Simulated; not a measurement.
All numbers below come from DFT PBE, scalar-relativistic, plane waves, PAW. Settings: cutoff 420 eV, Γ-centred meshes spaced at most about 0.3 Å⁻¹, and about 0.25 Å⁻¹ or finer for metals (2π included), Gaussian smearing. No spin polarisation.

Each guess is relaxed in cell and atoms at zero pressure, on a coarse mesh first where it starts far from rest and then on a converged one. The steps can't lower the symmetry of the start, but it can rise. Energies are static (0 K, no zero-point motion).

Two unrelaxed guesses for GaBiTe2Se:

A.

```cif
data_structure
_symmetry_space_group_name_H-M 'P-6m2'
_symmetry_Int_Tables_number 187
_cell_length_a 4.3400
_cell_length_b 4.3400
_cell_length_c 10.0705
_cell_angle_alpha 90.000
_cell_angle_beta 90.000
_cell_angle_gamma 120.000
_cell_volume 164.27
loop_
_atom_site_label
_atom_site_type_symbol
_atom_site_symmetry_multiplicity
_atom_site_Wyckoff_symbol
_atom_site_fract_x
_atom_site_fract_y
_atom_site_fract_z
_atom_site_occupancy
Ga1 Ga 1 b 0.00000 0.00000 0.50000 1
Bi1 Bi 1 c 0.33333 0.66667 0.00000 1
Te1 Te 1 d 0.33333 0.66667 0.50000 1
Te2 Te 1 a 0.00000 0.00000 0.00000 1
Se1 Se 1 f 0.66667 0.33333 0.50000 1
```

B.

```cif
data_structure
_symmetry_space_group_name_H-M 'P4/mmm'
_symmetry_Int_Tables_number 123
_cell_length_a 4.3842
_cell_length_b 4.3842
_cell_length_c 9.4130
_cell_angle_alpha 90.000
_cell_angle_beta 90.000
_cell_angle_gamma 90.000
_cell_volume 180.93
loop_
_atom_site_label
_atom_site_type_symbol
_atom_site_symmetry_multiplicity
_atom_site_Wyckoff_symbol
_atom_site_fract_x
_atom_site_fract_y
_atom_site_fract_z
_atom_site_occupancy
Ga1 Ga 1 b 0.00000 0.00000 0.50000 1
Bi1 Bi 1 a 0.00000 0.00000 0.00000 1
Te1 Te 2 h 0.50000 0.50000 0.22004 1
Se1 Se 1 c 0.50000 0.50000 0.00000 1
```

Question: Which guess leads to the lower structure, and by how much?

Answer: A ends lower, by 51 meV/atom. A: P-6m2 at 32.9 Å³/atom → P-6m2 at 31.0 Å³/atom; B: P4/mmm at 36.2 Å³/atom → P4/mmm at 32.2 Å³/atom. Counting Se or Te atoms around Bi and Ga (for each partner element, those within 1.25 times its shortest distance or 1.15 times the sum of covalent radii, where it is the nearest in units of that sum or under 1.3; the shortest distance is added where it exceeds 1.18 times the sum of covalent radii), the end of A has Ga 8 from 3.1 Å, Bi 5 and the end of B has Ga 8 from 3.2 Å, Bi 4. The end of B holds Te–Te pairs (shortest 2.79 Å); in the end of A the shortest Te–Te distance is 4.41 Å. End of A. Conventional cell: a = 5.334 Å, c = 6.300 Å. Around Ga lie 3 Se at 3.08 Å and 5 Te at 3.08–3.15 Å; Bi has 5 Te at 3.08–3.15 Å; around Te on its first site lie 3 Se at 3.08 Å, 3 Ga at 3.08 Å and 2 Bi at 3.15 Å; around Se lie 3 Te at 3.08 Å and 3 Ga at 3.08 Å; 1 more site not described. End of B. Conventional cell: a = 4.110 Å, c = 9.547 Å. Ga has 8 Te at 3.22 Å; Bi has 4 Se at 2.91 Å; around Te lie 1 Te at 2.79 Å, 4 Ga at 3.22 Å and 1 Se at 3.38 Å; Se has 4 Bi at 2.91 Å and 2 Te at 3.38 Å.

Ends held by symmetry can be saddle points. Neither end is the lowest form computed: that has space group P3m1 (No. 156) and lies 149 meV/atom below the better end. Even the lowest of the cells shown lies +0.05 eV/atom against the elements. Weakly bound directions are ill-defined at this level, which has no dispersion term (P4/mmm), and this can change margins and order among such cells. Spin–orbit coupling, which can matter for Bi and Te, is left out. Some candidate types were left out of the draw beforehand, so a known form may be missing.
